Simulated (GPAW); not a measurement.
# AgAu (Fm-3m) in GPAW: a series of runs

The runs below take AgAu through phonons, with RPBE.

Program: GPAW 26.7.0. These are calculated values, not measurements. Logs are shortened: lines on timing, memory, paths and dates and some standing lists are left out, and cuts for length are marked. The log counts tension as positive stress, the text compression.

### 1 Starting point

The structure is cubic, space group Fm-3m (No. 225). The conventional cell has a = 5.062 Å, b = 5.062 Å, c = 5.062 Å, α = 90.00°, β = 90.00°, γ = 90.00°. Ag (site symmetry m-3m) is surrounded by 6 Au at 2.53 Å. Around Au (site symmetry m-3m) lie 6 Ag at 2.53 Å.

The cell was built by a generator and needn't be a form met in nature.

### 2 Phonons, RPBE

File run.py:

```python
import json
import numpy as np
from ase import Atoms
from ase.constraints import FixSymmetry
from ase.io import write
from ase.optimize import BFGS
from phonopy import Phonopy
from phonopy.structure.atoms import PhonopyAtoms
from gpaw import GPAW, PW

atoms = Atoms(['Ag', 'Au'],
              cell=[[0.0, 2.5310321846, 2.5310321846],
                    [2.5310321846, 0.0, 2.5310321846],
                    [2.5310321846, 2.5310321846, 0.0]],
              scaled_positions=[[0.5, 0.5, 0.5],
                                [0.0, 0.0, 0.0]],
              pbc=True)

calc = GPAW(mode=PW(510),
            xc='RPBE',
            kpts={'size': (9, 9, 9), 'gamma': True},
            occupations={'name': 'fermi-dirac', 'width': 0.05},
            nbands=27,
            convergence={'density': 1e-06, 'eigenstates': 1e-09},
            maxiter=150,
            txt='gpaw.txt')
atoms.calc = calc
atoms.set_constraint(FixSymmetry(atoms))
BFGS(atoms, trajectory='relax.traj', logfile='-').run(fmax=0.005, steps=40)
atoms.set_constraint()
energy = atoms.get_potential_energy()
forces = atoms.get_forces()
stress = atoms.get_stress()
calc.write('gs.gpw')
write('result.traj', atoms)
print('Cell:', atoms.cell.cellpar().round(4))
print(atoms.get_scaled_positions().round(5))

def force_constants(scale):
    unit = PhonopyAtoms(symbols=atoms.get_chemical_symbols(), cell=atoms.cell[:] * scale**(1 / 3),
                        scaled_positions=atoms.get_scaled_positions())
    ph = Phonopy(unit, supercell_matrix=np.diag([1, 1, 1]), primitive_matrix=np.eye(3), symprec=1e-4)
    ph.generate_displacements(distance=0.01)
    forces = []
    for i, sc in enumerate(ph.supercells_with_displacements):
        a = Atoms(sc.symbols, cell=sc.cell, scaled_positions=sc.scaled_positions, pbc=True)
        c = GPAW(mode=PW(510),
                 xc='RPBE',
                 kpts={'size': (9, 9, 9), 'gamma': True},
                 occupations={'name': 'fermi-dirac', 'width': 0.05},
                 nbands=27,
                 convergence={'density': 1e-06, 'eigenstates': 1e-09},
                 maxiter=150,
                 txt=f'disp-{scale:.3f}-{i:02d}.txt')
        a.calc = c
        f = a.get_forces()
        forces.append(f - f.mean(axis=0))
        print(f'displacement {i}: drift', f.mean(axis=0).round(5), flush=True)
    ph.forces = forces
    ph.produce_force_constants()
    ph.symmetrize_force_constants()
    return ph

qpoints = [[0.0, 0.0, 0.0]]
results = {}
for scale in [1.0]:
    ph = force_constants(scale)
    ph.run_qpoints(qpoints)
    nu = ph.qpoints.frequencies * 33.35641  # THz to cm^-1
    results[f'{scale:.3f}'] = nu.tolist()
    for qp, f in zip(qpoints, nu):
        print(scale, np.round(qp, 4), f.round(2))
json.dump(results, open('phonons.json', 'w'))
```

Potentials or basis: the program's PAW data sets (release 1.2.1) made for this functional, pw.

Run with:

```console
> OMP_NUM_THREADS=1 python run.py
```

gpaw.txt:

```text
__  _  _
 | _ |_)|_||  |
 |__||  | ||/\| - 26.7.0

Input parameters:
  mode=PW(ecut=510.0),
  convergence={'density': 1e-06, 'eigenstates': 1e-09},
  kpts=MonkhorstPack(size=(9, 9, 9), gamma=True),
  maxiter=150,
  nbands=27,
  occupations=Occupations(name='fermi-dirac', width=0.05),
  xc=XC(name='RPBE')

Diagonalizing LCAO Hamiltonian
Converting LCAO to pw mode

               Ag

       Au

Atoms  # Å, Bohr magnetons
|   | symbol |        x |        y |        z |    initial magnetic moments |
|---|--------|----------|----------|----------|-----------------------------|
| 0 |     Ag | 2.531032 | 2.531032 | 2.531032 | ( 0.0000,  0.0000,  0.0000) |
| 1 |     Au | 0.000000 | 0.000000 | 0.000000 | ( 0.0000,  0.0000,  0.0000) |

Unit cell  # Å
| periodic |        x |        y |        z |  lengths |    angles |
|----------|----------|----------|----------|----------|-----------|
|      yes | 0.000000 | 2.531032 | 2.531032 | 3.579420 | 60.000000 |
|      yes | 2.531032 | 0.000000 | 2.531032 | 3.579420 | 60.000000 |
|      yes | 2.531032 | 2.531032 | 0.000000 | 3.579420 | 60.000000 |

Number of symmetries: 48
Symmetry operations  # r_c * U_cc + t_c -> r_c
|    | kind |            matrix            |
|----|------|------------------------------|
|  0 |  σ   |  1, 0, 0,  1, 0,-1,  1,-1, 0 |
|  1 |  C2  |  1, 0, 0,  1,-1, 0,  1, 0,-1 |
|  2 |  E   |  1, 0, 0,  0, 1, 0,  0, 0, 1 |
|  3 |  σ   |  1, 0, 0,  0, 0, 1,  0, 1, 0 |
|  4 |  C4  |  1, 0,-1,  1, 0, 0,  1,-1, 0 |
|  5 |  S6  |  1, 0,-1,  1,-1, 0,  1, 0, 0 |
|  6 |  σ   |  1, 0,-1,  0, 1,-1,  0, 0,-1 |
|  7 |  C3  |  1, 0,-1,  0, 0,-1,  0, 1,-1 |
|  8 |  S6  |  1,-1, 0,  1, 0, 0,  1, 0,-1 |
|  9 |  C4  |  1,-1, 0,  1, 0,-1,  1, 0, 0 |
| 10 |  C3  |  1,-1, 0,  0,-1, 1,  0,-1, 0 |
| 11 |  σ   |  1,-1, 0,  0,-1, 0,  0,-1, 1 |
| 12 |  σ   |  0, 1, 0,  1, 0, 0,  0, 0, 1 |
| 13 |  C4  |  0, 1, 0,  0, 1,-1, -1, 1, 0 |
| 14 |  C3  |  0, 1, 0,  0, 0, 1,  1, 0, 0 |
| 15 |  S6  |  0, 1, 0, -1, 1, 0,  0, 1,-1 |
| 16 |  C2  |  0, 1,-1,  1, 0,-1,  0, 0,-1 |
| 17 |  σ   |  0, 1,-1,  0, 1, 0, -1, 1, 0 |
| 18 |  S4  |  0, 1,-1,  0, 0,-1,  1, 0,-1 |
| 19 |  C4  |  0, 1,-1, -1, 1, 0,  0, 1, 0 |
| 20 |  C3  |  0, 0, 1,  1, 0, 0,  0, 1, 0 |
| 21 |  σ   |  0, 0, 1,  0, 1, 0,  1, 0, 0 |
| 22 |  S6  |  0, 0, 1,  0,-1, 1, -1, 0, 1 |
| 23 |  C4  |  0, 0, 1, -1, 0, 1,  0,-1, 1 |
| 24 |  S4  |  0, 0,-1,  1, 0,-1,  0, 1,-1 |
| 25 |  C3  |  0, 0,-1,  0, 1,-1,  1, 0,-1 |
| 26 |  C2  |  0, 0,-1,  0,-1, 0, -1, 0, 0 |
| 27 |  S6  |  0, 0,-1, -1, 0, 0,  0,-1, 0 |
| 28 |  S4  |  0,-1, 1,  1,-1, 0,  0,-1, 0 |
| 29 |  C4  |  0,-1, 1,  0, 0, 1, -1, 0, 1 |
| 30 |  C2  |  0,-1, 1,  0,-1, 0,  1,-1, 0 |
| 31 |  σ   |  0,-1, 1, -1, 0, 1,  0, 0, 1 |
| 32 |  C3  |  0,-1, 0,  1,-1, 0,  0,-1, 1 |
| 33 |  S6  |  0,-1, 0,  0, 0,-1, -1, 0, 0 |
| 34 |  S4  |  0,-1, 0,  0,-1, 1,  1,-1, 0 |
| 35 |  C2  |  0,-1, 0, -1, 0, 0,  0, 0,-1 |
| 36 |  C2  | -1, 1, 0,  0, 1, 0,  0, 1,-1 |
| 37 |  S6  | -1, 1, 0,  0, 1,-1,  0, 1, 0 |
| 38 |  S4  | -1, 1, 0, -1, 0, 1, -1, 0, 0 |
| 39 |  C3  | -1, 1, 0, -1, 0, 0, -1, 0, 1 |
| 40 |  S6  | -1, 0, 1,  0, 0, 1,  0,-1, 1 |
| 41 |  C2  | -1, 0, 1,  0,-1, 1,  0, 0, 1 |
| 42 |  C3  | -1, 0, 1, -1, 1, 0, -1, 0, 0 |
| 43 |  S4  | -1, 0, 1, -1, 0, 0, -1, 1, 0 |
| 44 |  C2  | -1, 0, 0,  0, 0,-1,  0,-1, 0 |
| 45 |  i   | -1, 0, 0,  0,-1, 0,  0, 0,-1 |
| 46 |  σ   | -1, 0, 0, -1, 1, 0, -1, 0, 1 |
| 47 |  C2  | -1, 0, 0, -1, 0, 1, -1, 1, 0 |

BZ-sampling:
  Number of BZ points: 729
  Number of IBZ points: 35

  Monkhorst-Pack size: [9, 9, 9]
  Monkhorst-Pack shift: [0, 0, 0]

K-points  # in reciprocal-cell coordinates
|     |                                coordinates |     weight |
|-----|--------------------------------------------|------------|
|   0 | (  0.00000000,   0.00000000,   0.00000000) | 0.00137174 |
|   1 | (  0.11111111,   0.11111111,   0.00000000) | 0.00823045 |
|   2 | (  0.11111111,   0.11111111,   0.11111111) | 0.01097394 |
|   3 | (  0.22222222,   0.11111111,   0.11111111) | 0.01646091 |
|   4 | (  0.22222222,   0.22222222,   0.00000000) | 0.00823045 |
|   5 | (  0.22222222,   0.22222222,   0.11111111) | 0.03292181 |
|   6 | (  0.22222222,   0.22222222,   0.22222222) | 0.01097394 |
|   7 | (  0.33333333,   0.22222222,   0.11111111) | 0.03292181 |
|   8 | (  0.33333333,   0.22222222,   0.22222222) | 0.03292181 |
|   9 | (  0.33333333,   0.33333333,  -0.33333333) | 0.01646091 |
| ... |                                            |            |
|  34 | (  0.44444444,   0.44444444,   0.44444444) | 0.01097394 |

Plane wave coefficients: 869
Cutoff: 510.0 eV

Spin-components: 1 (collinear spins)
Bands:           27
Projectors:      12
Spin-degeneracy: 2
Datatype:        complex128

Parallelization:
  kpt:    1
  domain: 1
  band:   1

Density:
  Valence electrons: 28.0
  Components: 1
  Grid points: [20 20 20]
  Charge: 0.0  # |e|

Potential:
  Grid points: [20 20 20]

species:
  Ag:
    name:    Silver
    Z:       47.0
    valence: 17
    core:    30
    charge:  0.0  # [|e|]
    compensation charges:
      type: gauss
      rc: 0.40  # [Å]
      lmax: 2
    cutoffs:
      filter: 2.35  # [Å]
      core: 2.19  # [Å]
    projectors
    | kind |    occ | energy [eV] | rcut [Å] |
    |------|--------|-------------|----------|
    |   5s |  1.000 |      -4.277 |    1.286 |
    |   4p |  6.000 |     -58.523 |    1.328 |
    |   5p |  0.000 |      -0.755 |    1.328 |
    |   4d | 10.000 |      -7.386 |    1.180 |
    |    s |        |      22.934 |    1.286 |
    |    d |        |      19.826 |    1.180 |

    Using partial waves for Ag as LCAO basis

  Au:
    name:    Gold
    Z:       79.0
    valence: 11
    core:    68
    charge:  0.0  # [|e|]
    compensation charges:
      type: gauss
      rc: 0.42  # [Å]
      lmax: 2
    cutoffs:
      filter: 2.33  # [Å]
      core: 2.81  # [Å]
    projectors
    | kind |    occ | energy [eV] | rcut [Å] |
    |------|--------|-------------|----------|
    |   6s |  1.000 |      -5.611 |    1.323 |
    |   6p |  0.000 |      -0.793 |    1.323 |
    |   5d | 10.000 |      -6.824 |    1.323 |
    |    s |        |      21.600 |    1.323 |
    |    p |        |      26.419 |    1.323 |
    |    d |        |      20.388 |    1.323 |

    Using partial waves for Au as LCAO basis

Reference energy: -661219.292845  # eV

eigensolver:
  PPCG
  Converge bands: occupied
  niter=2

density mixing:
  MSR1-Mixer
  Pratt-step length: 0.05
  Maximum mixing coefficient: 0.75
  Old densities: 10
  SVD Regularization: 0.005
  Good broyden scale: 1.0
  Trust region scale: 1.0
  Backstep threshold: 4.0
  History deletion threshold: 6.0
  Fourier metric: weight=20.0, sigma=0.015

occupation numbers:
  Fermi-Dirac:
    width: 0.0500  # eV

poisson solver:
  ecut: 4080.0  # eV

xc functional:
  name: RPBE with 2 nearest neighbor stencil

convergence criteria:
- Maximum integral of absolute [dens]ity change: 1e-06 electrons / valence electron
- Maximum integral of absolute [eigenst]ate change: 1e-09 eV^2 / valence electron
- Maximum [total energy] change in last 3 cyles: 0.0005 eV / valence electron
maximum number of iterations: 150

SCF iterations
|iter     | |      energy | eigst |  dens |
|---------|-|-------------|-------|-------|
|iter:   1| |   -3.834102 | -0.33 |       |
|iter:   2| |   -3.729441 | -2.84 | -1.24 |
|iter:   3| |   -3.353175 | -2.51 | -1.30 |
|iter:   4| |   -3.343707 | -3.77 | -2.13 |
|iter:   5| |   -3.342177c| -4.39 | -2.47 |
|iter:   6| |   -3.341842c| -4.76 | -2.84 |
|iter:   7| |   -3.341853c| -6.52 | -3.60 |
|iter:   8| |   -3.341855c| -6.80 | -3.99 |
|iter:   9| |   -3.341855c| -9.68c| -5.07 |
|iter:  10| |   -3.341855c| -9.85c| -5.34 |
|iter:  11| |   -3.341855c|-11.42c| -6.71c|

Converged in 11 steps
Energy contributions relative to reference atoms: (reference = -661219.292845)

Energy contributions:
  Kinetic:          28.322584
  Coulomb:         -25.752885
  Zero:              0.303718
  External:          0.000000
  Xc:               -6.213759
  Entropy:          -0.003026
  Spinorbit:         0.000000
  ----------------------------
  Free energy:      -3.343368
  Extrapolated:     -3.341855

dipole moment: (-17.390185, -17.390185, -17.390185)  # |e|*Ang

Fermi level: 9.547
Eigenvalues  # (at kpt = [0.000, 0.000, 0.000])
| band index |      eig [eV] | occ [0-2] |
|------------|---------------|-----------|
|          0 |       -45.844 |     2.000 |
|        ... |               |           |
|          6 |         3.279 |     2.000 |
|          7 |         3.279 |     2.000 |
|          8 |         3.279 |     2.000 |
|          9 |         7.711 |     2.000 |
|         10 |         7.711 |     2.000 |
|         11 |         7.711 |     2.000 |
|         12 |         9.287 |     1.989 |
|         13 |         9.287 |     1.989 |
|         14 |        19.896 |     0.000 |
|         15 |        19.956 |     0.000 |
|         16 |        19.956 |     0.000 |
|         17 |        19.956 |     0.000 |
|         18 |        25.733 |     0.000 |
|         19 |        25.733 |     0.000 |
|         20 |        25.733 |     0.000 |
|         21 |        27.637 |     0.000 |
|        ... |               |           |
|         26 |        32.920 |     0.000 |

No gap
No difference between direct/indirect transitions

Forces  # eV/Ang
|       x |       y |       z |
|---------|---------|---------|
| 0.00000 | 0.00000 | 0.00000 |  # Ag   0
| 0.00000 | 0.00000 | 0.00000 |  # Au   1

Stress tensor  # eV/Ang^3
|         x |         y |         z |
|-----------|-----------|-----------|
| -0.301337 | -0.000000 | -0.000000 |
| -0.000000 | -0.301337 |  0.000000 |
| -0.000000 |  0.000000 | -0.301337 |

# Writing to gs.gpw (mode='')
```

Wall time 1.7 min (1 thread of Arm Neoverse V2, shared host); peak memory 0.34 GiB.

What came out:

| Property | Result |
| --- | --- |
| Free energy | -3.3434 eV |
| Pressure after relaxing | 48.3 GPa |
| Band gap on the k mesh | none (metal or under the smearing width) |
| Highest phonon frequency at Γ | 256 cm⁻¹ |

Final structure:
```
Ag Au
1.0
     0.00000    2.53103    2.53103
     2.53103    0.00000    2.53103
     2.53103    2.53103    0.00000
Ag Au
1 1
Direct
  0.50000 0.50000 0.50000
  0.00000 0.00000 0.00000
```

Phonon frequencies in cm⁻¹ (negative: imaginary):
| q point | frequencies |
| --- | --- |
| (0.000, 0.000, 0.000) | 0 0 0 256 256 256 |

Caveat: the cell is more than 3 GPa from zero pressure, which shifts response properties; with these Cu and Au data sets, volumes or pressures lay over 1.5 % or 2 GPa off other programs in two to four cells of ten; the cutoff is short for stress and forces, so pressures can be off by a GPa or more.

### 3 Phonons, RPBE

This run uses another cell than the first one, of 18.28 Å³/atom, 1.128 times its volume.

Edit run.py of step 2 so:

```diff
@@ -11,5 +11,5 @@
 atoms = Atoms(['Ag', 'Au'],
-              cell=[[0.0, 2.5310321846, 2.5310321846],
-                    [2.5310321846, 0.0, 2.5310321846],
-                    [2.5310321846, 2.5310321846, 0.0]],
+              cell=[[0.0, 2.634452292, 2.634452292],
+                    [2.634452292, 0.0, 2.634452292],
+                    [2.634452292, 2.634452292, 0.0]],
               scaled_positions=[[0.5, 0.5, 0.5],
```

Potentials or basis: the program's PAW data sets (release 1.2.1) made for this functional, pw.

Run with:

```console
> OMP_NUM_THREADS=1 python run.py
```

gpaw.txt:

```text
__  _  _
 | _ |_)|_||  |
 |__||  | ||/\| - 26.7.0

Input parameters:
  mode=PW(ecut=510.0),
  convergence={'density': 1e-06, 'eigenstates': 1e-09},
  kpts=MonkhorstPack(size=(9, 9, 9), gamma=True),
  maxiter=150,
  nbands=27,
  occupations=Occupations(name='fermi-dirac', width=0.05),
  xc=XC(name='RPBE')

Diagonalizing LCAO Hamiltonian
Converting LCAO to pw mode

               Ag

       Au

Atoms  # Å, Bohr magnetons
|   | symbol |        x |        y |        z |    initial magnetic moments |
|---|--------|----------|----------|----------|-----------------------------|
| 0 |     Ag | 2.634452 | 2.634452 | 2.634452 | ( 0.0000,  0.0000,  0.0000) |
| 1 |     Au | 0.000000 | 0.000000 | 0.000000 | ( 0.0000,  0.0000,  0.0000) |

Unit cell  # Å
| periodic |        x |        y |        z |  lengths |    angles |
|----------|----------|----------|----------|----------|-----------|
|      yes | 0.000000 | 2.634452 | 2.634452 | 3.725678 | 60.000000 |
|      yes | 2.634452 | 0.000000 | 2.634452 | 3.725678 | 60.000000 |
|      yes | 2.634452 | 2.634452 | 0.000000 | 3.725678 | 60.000000 |
[... 203 lines left out ...]

Energy contributions:
  Kinetic:           6.113094
  Coulomb:          -7.084605
  Zero:              0.320497
  External:          0.000000
  Xc:               -3.538119
  Entropy:          -0.003023
  Spinorbit:         0.000000
  ----------------------------
  Free energy:      -4.192157
  Extrapolated:     -4.190646

dipole moment: (-18.072249, -18.072249, -18.072249)  # |e|*Ang

Fermi level: 7.811
Eigenvalues  # (at kpt = [0.000, 0.000, 0.000])
| band index |      eig [eV] | occ [0-2] |
|------------|---------------|-----------|
|          0 |       -47.311 |     2.000 |
|        ... |               |           |
|          6 |         2.291 |     2.000 |
|          7 |         2.291 |     2.000 |
|          8 |         2.291 |     2.000 |
|          9 |         5.885 |     2.000 |
|         10 |         5.885 |     2.000 |
|         11 |         5.885 |     2.000 |
[... 8 lines left out ...]
|         20 |        23.044 |     0.000 |
|         21 |        24.095 |     0.000 |
|        ... |               |           |
|         26 |        29.576 |     0.000 |

No gap
No difference between direct/indirect transitions

Forces  # eV/Ang
|        x |       y |       z |
|----------|---------|---------|
| -0.00000 | 0.00000 | 0.00000 |  # Ag   0
|  0.00000 | 0.00000 | 0.00000 |  # Au   1

Stress tensor  # eV/Ang^3
|         x |         y |         z |
|-----------|-----------|-----------|
| -0.124965 | -0.000000 | -0.000000 |
| -0.000000 | -0.124965 |  0.000000 |
| -0.000000 |  0.000000 | -0.124965 |

# Writing to gs.gpw (mode='')
```

It took 1.8 min on 1 thread of Arm Neoverse V2, shared host; peak memory 0.29 GiB.

What came out:

* Free energy: -4.1922 eV
* Pressure after relaxing: 20.0 GPa
* Band gap on the k mesh: none (metal or under the smearing width)
* Highest phonon frequency at Γ: 204 cm⁻¹

Final structure:
```
Ag Au
1.0
     0.00000    2.63445    2.63445
     2.63445    0.00000    2.63445
     2.63445    2.63445    0.00000
Ag Au
1 1
Direct
  0.50000 0.50000 0.50000
  0.00000 0.00000 0.00000
```

Levels at points of the mesh, in eV from the Fermi level:
```tsv
k point	band 10	band 11	band 12	band 13	band 14	band 15	band 16	band 17	band 18	band 19
(0.00, 0.00, 0.00)	-1.93	-1.93	-1.93	-0.65	-0.65	9.49	9.49	9.49	10.47	15.23
```

Phonon frequencies in cm⁻¹ (negative: imaginary):
| q point | frequencies |
| --- | --- |
| (0.000, 0.000, 0.000) | 0 0 0 204 204 204 |

Caveat: the cell is more than 3 GPa from zero pressure, which shifts response properties; with these Cu and Au data sets, volumes or pressures lay over 1.5 % or 2 GPa off other programs in two to four cells of ten; the cutoff is short for stress and forces, so pressures can be off by a GPa or more.

[end of part 1 of 2]
